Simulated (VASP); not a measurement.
# WC (Fd-3m) in VASP: notebook

The runs below take WC through single point, relaxation of cell and atoms, with PBE.

Program: VASP 6.6.1. These are calculated values, not measurements. Logs are shortened: lines on timing, memory, paths and dates and some standing lists are left out, and cuts for length are marked.

## Step 1: The cell of the first run

It takes space group Fd-3m (No. 227, cubic). Conventional cell: a = 5.774 Å, b = 5.774 Å, c = 5.774 Å, α = 90.00°, β = 90.00°, γ = 90.00°. W (site symmetry -43m) is surrounded by 4 C at 2.50 Å and 4 W at 2.50 Å. C (site symmetry -43m) has 4 W at 2.50 Å and 4 C at 2.50 Å as nearest neighbours.

The cell was built by a generator and needn't be a form met in nature.

## Step 2: Single point, PBE (species swapped into the LiIn type (Fd-3m, No. 227))

Contents of INCAR:

```
SYSTEM = WC
  PREC = Accurate
  ENCUT = 520
  EDIFF = 1E-6
  ISMEAR = 0
  SIGMA = 0.1
  LREAL = .FALSE.
  LASPH = .TRUE.
  NELM = 80
  ALGO = Fast
  ISIF = 2
  LWAVE = .FALSE.
  LCHARG = .FALSE.
  GGA = PE
  NBANDS = 26
```

Contents of KPOINTS:

```
Automatic mesh
0
G
  14 14 14
  0 0 0
```

Contents of POSCAR:

```
WC
1.0
    0.0000000000      2.8867975286      2.8867975286
    2.8867975286      0.0000000000      2.8867975286
    2.8867975286      2.8867975286      0.0000000000
W C
2 2
Direct
    0.0000000000      0.0000000000      0.0000000000
    0.2500000000      0.2500000000      0.2500000000
    0.5000000000      0.5000000000      0.5000000000
    0.7500000000      0.7500000000      0.7500000000
```

Potentials or basis: VASP PAW PBE potentials, release 64 (W_sv, C).

Launch:

```bash
cat potpaw_PBE.64/W_sv/POTCAR potpaw_PBE.64/C/POTCAR > POTCAR
mpirun -np 1 vasp_std > vasp.out
```

OUTCAR:

```text
SYSTEM = WC
   PREC = Accurate
   ENCUT = 520
   EDIFF = 1E-6
   ISMEAR = 0
   LREAL = .FALSE.
   LASPH = .TRUE.
   NELM = 80
   ISIF = 2
   GGA = PE

 ion  position               nearest neighbor table
   1  0.000  0.000  0.000-   2 2.50   4 2.50   4 2.50   4 2.50   4 2.50   2 2.50   2 2.50   2 2.50

   2  0.250  0.250  0.250-   1 2.50   3 2.50   1 2.50   1 2.50   1 2.50   3 2.50   3 2.50   3 2.50

   3  0.500  0.500  0.500-   2 2.50   2 2.50   2 2.50   2 2.50
   4  0.750  0.750  0.750-   1 2.50   1 2.50   1 2.50   1 2.50

  LATTYP: Found a face centered cubic cell.
 ALAT       =     5.7735950572

  Lattice vectors:

 A1 = (   0.0000000000,   2.8867975286,   2.8867975286)
 A2 = (   2.8867975286,   0.0000000000,   2.8867975286)
 A3 = (   2.8867975286,   2.8867975286,   0.0000000000)

Analysis of symmetry for initial positions (statically):
=====================================================================
 Subroutine PRICEL returns:
 Original cell was already a primitive cell.

 Routine SETGRP: Setting up the symmetry group for a
 face centered cubic supercell.

 Subroutine GETGRP returns: Found 48 space group operations
 (whereof 24 operations were pure point group operations)
 out of a pool of 48 trial point group operations.

The static configuration has the point symmetry T_d .
 The point group associated with its full space group is O_h .

Analysis of symmetry for dynamics (positions and initial velocities):
=====================================================================
 Subroutine PRICEL returns:
 Original cell was already a primitive cell.

 Routine SETGRP: Setting up the symmetry group for a
 face centered cubic supercell.

 Subroutine GETGRP returns: Found 48 space group operations
 (whereof 24 operations were pure point group operations)
 out of a pool of 48 trial point group operations.

The dynamic configuration has the point symmetry T_d .
 The point group associated with its full space group is O_h .

 Subroutine INISYM returns: Found 48 space group operations
 (whereof 24 operations are pure point group operations),
 and found     1 'primitive' translations

----------------------------------------------------------------------------------------

                                     Primitive cell

  volume of cell :      48.1148

  direct lattice vectors                    reciprocal lattice vectors
     0.000000000  2.886797529  2.886797529    -0.173202310  0.173202310  0.173202310
     2.886797529  0.000000000  2.886797529     0.173202310 -0.173202310  0.173202310
     2.886797529  2.886797529  0.000000000     0.173202310  0.173202310 -0.173202310

  length of vectors
     4.082548217  4.082548217  4.082548217     0.299995201  0.299995201  0.299995201

  position of ions in fractional coordinates (direct lattice)
     0.000000000  0.000000000  0.000000000
     0.250000000  0.250000000  0.250000000
     0.500000000  0.500000000  0.500000000
     0.750000000  0.750000000  0.750000000

  ion indices of the primitive-cell ions
   primitive index   ion index
                 1           1
                 2           2
                 3           3
                 4           4

----------------------------------------------------------------------------------------

 KPOINTS: Automatic mesh

Automatic generation of k-mesh.
 Grid dimensions read from file:
 generate k-points for:   14   14   14

 Generating k-lattice:

  Cartesian coordinates                     Fractional coordinates (reciprocal lattice)
    -0.012371594  0.012371594  0.012371594     0.071428571  0.000000000  0.000000000
     0.012371594 -0.012371594  0.012371594     0.000000000  0.071428571  0.000000000
     0.012371594  0.012371594 -0.012371594     0.000000000  0.000000000  0.071428571

  Length of vectors
     0.021428229  0.021428229  0.021428229

  Shift w.r.t. Gamma in fractional coordinates (k-lattice)
     0.000000000  0.000000000  0.000000000

 Subroutine IBZKPT returns following result:
 ===========================================

 Found    104 irreducible k-points:

 Following reciprocal coordinates:
            Coordinates               Weight
  0.000000  0.000000  0.000000      1.000000
  0.071429  0.000000  0.000000      8.000000
  0.142857  0.000000  0.000000      8.000000
  0.214286  0.000000  0.000000      8.000000
  0.285714  0.000000  0.000000      8.000000
  0.357143  0.000000  0.000000      8.000000
[... 16 lines left out ...]
  0.214286  0.142857  0.000000     24.000000
  0.285714  0.142857  0.000000     24.000000
 [... further k-points ...]
   k-points           NKPTS =    104   k-points in BZ     NKDIM =    104   number of bands    NBANDS=     26
   number of dos      NEDOS =    301   number of ions     NIONS =      4
   total plane-waves  NPLWV =  27000
   dimension x,y,z NGX =    30 NGY =   30 NGZ =   30
   dimension x,y,z NGXF=    60 NGYF=   60 NGZF=   60
   ions per type =               2   2
   NGX,Y,Z   is equivalent  to a cutoff of  12.22, 12.22, 12.22 a.u.
   NGXF,Y,Z  is equivalent  to a cutoff of  24.43, 24.43, 24.43 a.u.
 SYSTEM =  WC
   PREC   = accura    normal or accurate (medium, high low for compatibility)
   ISTART =      0    job   : 0-new  1-cont  2-samecut
   ICHARG =      2    charge: 1-file 2-atom 10-const
   ISPIN  =      1    spin polarized calculation?
   LNONCOLLINEAR =      F non collinear calculations
   LSORBIT =      F    spin-orbit coupling
   LASPH  =      T    aspherical Exc in radial PAW
   ENCUT  =  520.0 eV  38.22 Ry    6.18 a.u.   7.59  7.59  7.59*2*pi/ulx,y,z
   NELM   =     80;   NELMIN=  2; NELMDL= -5     # of ELM steps
   EDIFF  = 0.1E-05   stopping-criterion for ELM
   LREAL  =      F    real-space projection
   EDIFFG = 0.1E-04   stopping-criterion for IOM
   NSW    =      0    number of steps for IOM
   IBRION =     -1    ionic relax: 0-MD 1-quasi-New 2-CG
   NFREE  =      0    steps in history (QN), initial steepest desc. (CG)
   ISIF   =      2    stress and relaxation
   ISYM   =      2    0-nonsym 1-usesym 2-fastsym
   POTIM  = 0.5000    time-step for ionic-motion
   TEBEG  =    0.0;   TEEND  =   0.0 temperature during run
   PSTRESS=    0.0 pullay stress
   NELECT =      36.0000    total number of electrons
   NUPDOWN=      -1.0000    fix difference up-down
   EMIN   =  10.00;   EMAX   =-10.00  energy-range for DOS
   EFERMI =   0.00;   METHOD = LEGACY
   ISMEAR =     0;   SIGMA  =   0.10  broadening in eV -4-tet -1-fermi 0-gaus
   EFERMI_NEDOS =   21; number of points for ismear=-14 and -15
   IALGO  =     68    algorithm
   IMIX   =      4    mixing-type and parameters
     AMIX     =   0.40;   BMIX     =  1.00
     AMIX_MAG =   1.60;   BMIX_MAG =  1.00
  volume/ion in A,a.u.               =      12.03        81.17
  Fermi-wavevector in a.u.,A,eV,Ry     =   1.486219  2.808546 30.053168  2.208846
  Thomas-Fermi vector in A             =   2.599532
   LORBIT       =      0    0 simple, 1 ext, 2 COOP (PROOUT), +10 PAW based schemes
   GGA     = PE    functional components
   LHFCALC =     F    Hartree Fock is set to
   AEXX    =    0.0000 exact exchange contribution
   IVDW    =     0    specifies the selected vdW correction
   LEPSILON=     F    determine dielectric tensor
   LRPA    =     F    only Hartree local field effects (RPA)
 non-spin polarized calculation
 RMM-DIIS sequential band-by-band and
 Gauss-broadening in eV      SIGMA  =   0.10
  energy-cutoff  :      520.00
  volume of cell :       48.11
 maximum number of plane-waves:      1314
   NGX = 15   NGY = 15   NGZ = 15

 number of electron      36.0000004 magnetization

 Free energy of the ion-electron system (eV)
  ---------------------------------------------------
  ext. energy  EPLUGINS =         0.00000000
  ---------------------------------------------------
  free energy    TOTEN  =       -35.07776430 eV

  energy without entropy =      -35.07194015  energy(sigma->0) =      -35.07485222

 E-fermi :   9.4058     XC(G=0): -13.0355

 val. band max:        9.4025880969   @ k =  -0.4286   0.5000   0.0714
 cond. band min:       9.4432138381   @ k =  -0.4286   0.1429   0.0714
 fundamental gap:      0.0406257412
 Fermi energy:         9.4057604313

 k-point     1 :       0.0000    0.0000    0.0000
  band No.  band energies     occupation
      1     -64.4794      2.00000
      2     -64.1264      2.00000
      3     -29.1217      2.00000
      4     -29.1217      2.00000
      5     -29.1217      2.00000
      6     -28.1405      2.00000
[... 18 lines left out ...]
     25      15.8342      0.00000
     26      15.8342      0.00000

 k-point     2 :       0.0714    0.0000    0.0000
  band No.  band energies     occupation
      1     -64.4761      2.00000
      2     -64.1298      2.00000
      3     -29.1279      2.00000
      4     -29.1279      2.00000
      5     -29.1214      2.00000
      6     -28.1420      2.00000
[... 18 lines left out ...]
     25      15.5658      0.00000
     26      15.7776      0.00000

 k-point     3 :       0.1429    0.0000    0.0000
  band No.  band energies     occupation
      1     -64.4666      2.00000
      2     -64.1396      2.00000
      3     -29.1448      2.00000
      4     -29.1448      2.00000
      5     -29.1208      2.00000
      6     -28.1458      2.00000
[... 18 lines left out ...]
     25      14.9237      0.00000
     26      15.5923      0.00000

 k-point     4 :       0.2143    0.0000    0.0000
  band No.  band energies     occupation
      1     -64.4518      2.00000
      2     -64.1548      2.00000
      3     -29.1682      2.00000
      4     -29.1682      2.00000
      5     -29.1206      2.00000
      6     -28.1505      2.00000
[... 18 lines left out ...]
     25      14.7013      0.00000
     26      15.2686      0.00000
[... 496 lines left out ...]
      1     -64.4621      2.00000
      2     -64.1442      2.00000
      3     -29.1718      2.00000
      4     -29.1718      2.00000
      5     -29.0755      2.00000
      6     -28.1945      2.00000
[... 18 lines left out ...]
     25      15.1292      0.00000
     26      15.3725      0.00000

 k-point    23 :       0.2143    0.1429    0.0000
  band No.  band energies     occupation
      1     -64.4508      2.00000
      2     -64.1558      2.00000
      3     -29.1966      2.00000
      4     -29.1960      2.00000
      5     -29.0547      2.00000
      6     -28.2187      2.00000
[... 18 lines left out ...]
     25      14.7207      0.00000
     26      14.8427      0.00000

 k-point    24 :       0.2857    0.1429    0.0000
  band No.  band energies     occupation
      1     -64.4347      2.00000
      2     -64.1723      2.00000
      3     -29.2259      2.00000
      4     -29.2206      2.00000
      5     -29.0367      2.00000
      6     -28.2392      2.00000
[... 18 lines left out ...]
     25      14.5732      0.00000
     26      15.1215      0.00000

 [... further k-points ...]

------------------------ aborting loop because EDIFF is reached ----------------------------------------

  FORCE on cell =-STRESS in cart. coord.  units (eV):
  Direction    XX          YY          ZZ          XY          YZ          ZX
  --------------------------------------------------------------------------------------
  -------------------------------------------------------------------------------------
  Total        0.2855027      0.2855027      0.2855027      0.0000000      0.0000000      0.0000000
  in kB        9.5069651      9.5069651      9.5069651      0.0000000      0.0000000      0.0000000
  external PRESSURE =       9.5069651 kB  Pullay stress =       0.0000000 kB

 VOLUME and BASIS-vectors are now :
 -----------------------------------------------------------------------------
  energy-cutoff  :      520.00
  volume of cell :       48.11
      direct lattice vectors                 reciprocal lattice vectors
     0.000000000  2.886797529  2.886797529    -0.173202310  0.173202310  0.173202310
     2.886797529  0.000000000  2.886797529     0.173202310 -0.173202310  0.173202310
     2.886797529  2.886797529  0.000000000     0.173202310  0.173202310 -0.173202310

 POSITION                                       TOTAL-FORCE (eV/Angst)
 -----------------------------------------------------------------------------------
      0.00000      0.00000      0.00000         0.000000      0.000000      0.000000
      1.44340      1.44340      1.44340        -0.000000     -0.000000     -0.000000
      2.88680      2.88680      2.88680         0.000000      0.000000      0.000000
      4.33020      4.33020      4.33020        -0.000000     -0.000000     -0.000000
 -----------------------------------------------------------------------------------
    total drift:                                0.000000     -0.000000      0.000000

  FREE ENERGIE OF THE ION-ELECTRON SYSTEM (eV)
  ---------------------------------------------------
  free  energy   TOTEN  =       -35.0777642964 eV

  energy  without entropy=      -35.0719401467  energy(sigma->0) =      -35.07485222
```

Wall time 2.6 min (1 thread of Intel Xeon Platinum 8375C at 2.90GHz (Ice Lake), shared host); peak memory 0.24 GiB.

What came out:

```yaml
Free_energy: -35.0778 eV
Pressure: 1.0 GPa
Band_gap_on_the_k_mesh: none (metal or under the smearing width)
```

Levels at points of the mesh, in eV from the Fermi level:
```
           k point  band 15  band 16  band 17  band 18  band 19  band 20  band 21  band 22
(0.00, 0.00, 0.00)    -3.24    -2.78    -2.78    -2.78     1.19     1.54     1.54     1.54
(0.50, 0.00, 0.00)    -3.17    -2.22     0.60     0.60     1.73     1.73     1.77     2.50
(0.50, 0.50, 0.00)    -1.56    -1.56    -0.27    -0.27    -0.04    -0.04     0.53     0.53
```

## Step 3: Relaxation of cell and atoms, PBE (species swapped into the LiIn type (Fd-3m, No. 227))

Contents of INCAR:

```
SYSTEM = WC
  PREC = Accurate
  ENCUT = 600
  EDIFF = 1E-6
  ISMEAR = 0
  SIGMA = 0.1
  LREAL = .False.
  LASPH = .True.
  NELM = 100
  ALGO = Normal
  ISIF = 3
  LWAVE = .False.
  LCHARG = .False.
  GGA = PE
  IBRION = 2
  NSW = 100
  EDIFFG = -0.01
```

Contents of KPOINTS:

```
Automatic mesh
0
Gamma
  14 14 14
  0 0 0
```

Contents of POSCAR:

```
WC
1.0
    0.0000000000      2.8881112822      2.8881112822
    2.8881112822      0.0000000000      2.8881112822
    2.8881112822      2.8881112822      0.0000000000
W C
2 2
Direct
    0.0000000000      0.0000000000      0.0000000000
    0.2500000000      0.2500000000      0.2500000000
    0.5000000000      0.5000000000      0.5000000000
    0.7500000000      0.7500000000      0.7500000000
```

Potentials or basis: VASP PAW PBE potentials, release 64 (W_sv, C).

Launch:

```bash
cat potpaw_PBE.64/W_sv/POTCAR potpaw_PBE.64/C/POTCAR > POTCAR
mpirun -np 1 vasp_std > vasp.out
```

Run time: 5.1 min. Hardware: 1 thread of Intel Xeon Platinum 8375C at 2.90GHz (Ice Lake), shared host; peak memory 0.28 GiB.

The run converged. Its results:

| Item | Value |
| --- | --- |
| Free energy | -35.0788 eV |
| Relaxed volume | 12.07 Å³/atom |
| Relaxed cell | a = 4.088 Å, b = 4.088 Å, c = 4.088 Å, α = 60.00°, β = 60.00°, γ = 60.00° |
| Space group after relaxing (to 0.05 Å) | Fd-3m (No. 227) |
| Energy gained by relaxing | 0.1 meV/atom |
| Ionic steps | 3 |
| Pressure after relaxing | 0.0 GPa |
| Band gap on the k mesh | none (metal or under the smearing width) |

The path:
```csv
step,energy change (eV),largest force (eV/Å),pressure (GPa),volume (Å³)
1,0.0000,0.0000,0.60,48.18
2,0.0004,0.0000,-1.00,48.50
3,-0.0002,0.0000,0.00,48.29
```

Final structure:
```
W C
1.0
     0.00000    2.89038    2.89038
     2.89038    0.00000    2.89038
     2.89038    2.89038    0.00000
W C
2 2
Direct
  0.00000 0.00000 0.00000
  0.25000 0.25000 0.25000
  0.50000 0.50000 0.50000
  0.75000 0.75000 0.75000
```

Levels at points of the mesh, in eV from the Fermi level:
```csv
k point,band 15,band 16,band 17,band 18,band 19,band 20,band 21,band 22
"(0.00, 0.00, 0.00)",-3.22,-2.76,-2.76,-2.76,1.16,1.53,1.53,1.53
"(0.50, 0.00, 0.00)",-3.16,-2.21,0.59,0.59,1.72,1.72,1.76,2.49
"(0.50, 0.50, 0.00)",-1.55,-1.55,-0.27,-0.27,-0.03,-0.03,0.53,0.53
```

The run has no spin-orbit coupling, so splittings on W are missing.

## Step 4: Single point, PBE (species swapped into the LiIn type (Fd-3m, No. 227))

Contents of INCAR:

```
PREC = Accurate ; ENCUT = 520
EDIFF = 1E-7 ; ISMEAR = 0
SIGMA = 0.1 ; LREAL = False
LASPH = True ; NELM = 100
ALGO = Fast ; ISIF = 2
LWAVE = False ; LCHARG = False
GGA = PE ; NBANDS = 26
```

Contents of KPOINTS:

```
regular mesh
0
Gamma
  6 6 6
```

Contents of POSCAR:

```
WC
1.0
    0.0000000000      3.1759218100      3.1759218100
    3.1759218100      0.0000000000      3.1759218100
    3.1759218100      3.1759218100      0.0000000000
W C
2 2
Direct
    0.5000000000      0.5000000000      0.5000000000
    0.7500000000      0.7500000000      0.7500000000
    0.0000000000      0.0000000000      0.0000000000
    0.2500000000      0.2500000000      0.2500000000
```

Launch:

```bash
cat potpaw_PBE.64/W_sv/POTCAR potpaw_PBE.64/C/POTCAR > POTCAR
mpirun -np 1 vasp_std > vasp.out
```

Wall time 46 s (1 thread of Intel Xeon Platinum 8375C at 2.90GHz (Ice Lake), shared host); peak memory 0.21 GiB.

It converged, with:

| Quantity | Value |
| --- | --- |
| Free energy | -32.7316 eV |
| Pressure | -37.1 GPa |
| Band gap on the k mesh | none (metal or under the smearing width) |

Levels at points of the mesh, in eV from the Fermi level:
```tsv
k point	band 14	band 15	band 16	band 17	band 18	band 19	band 20	band 21	band 22	band 23
(0.00, 0.00, 0.00)	-2.04	-2.04	-1.98	-1.98	-1.98	-0.82	0.99	0.99	0.99	3.13
(0.50, 0.00, 0.00)	-2.15	-2.15	-1.83	0.26	0.26	1.22	1.27	1.27	1.57	2.65
(0.50, 0.50, 0.00)	-3.25	-1.29	-1.29	-0.58	-0.58	0.21	0.21	0.52	0.52	2.45
```

Caveat: the pressure on the cell as given is tens of GPa. Spin-orbit coupling is left out, which matters for the levels of W.

## Step 5: Single point, PBE (species swapped into the LiIn type (Fd-3m, No. 227))

Contents of INCAR:

```
PREC = Accurate
ENCUT = 520
EDIFF = 1E-6
ISMEAR = 0
SIGMA = 0.1
LREAL = F
LASPH = T
NELM = 60
ALGO = Normal
ISIF = 2
LWAVE = F
LCHARG = F
GGA = PE
NBANDS = 26
```

KPOINTS is that of step 4.

Contents of POSCAR:

```
WC
1.0
    0.0000000000      2.8881112822      2.8881112822
    2.8881112822      0.0000000000      2.8881112822
    2.8881112822      2.8881112822      0.0000000000
W C
2 2
Direct
    0.5000000000      0.5000000000      0.5000000000
    0.7500000000      0.7500000000      0.7500000000
    0.0000000000      0.0000000000      0.0000000000
    0.2500000000      0.2500000000      0.2500000000
```

Launch:

```bash
cat potpaw_PBE.64/W_sv/POTCAR potpaw_PBE.64/C/POTCAR > POTCAR
mpirun -np 1 vasp_std > vasp.out
```

Wall time 24 s (1 thread of Intel Xeon Platinum 8375C at 2.90GHz (Ice Lake), shared host); peak memory 0.17 GiB.

Results (log left out):

```yaml
Free_energy: -35.0780 eV
Pressure: 0.7 GPa
Band_gap_on_the_k_mesh: none (metal or under the smearing width)
```

Levels at points of the mesh, in eV from the Fermi level:
```
           k point  band 14  band 15  band 16  band 17  band 18  band 19  band 20  band 21  band 22  band 23
(0.00, 0.00, 0.00)    -3.40    -3.40    -2.95    -2.95    -2.95     1.00     1.36     1.36     1.36     4.45
(0.50, 0.00, 0.00)    -3.34    -3.34    -2.38     0.42     0.42     1.55     1.55     1.58     2.32     3.59
(0.50, 0.50, 0.00)    -4.32    -1.72    -1.72    -0.44    -0.44    -0.20    -0.20     0.35     0.35     3.37
```

The run has no spin-orbit coupling, so splittings on W are missing.

(Part 1 of 2 ends here.)
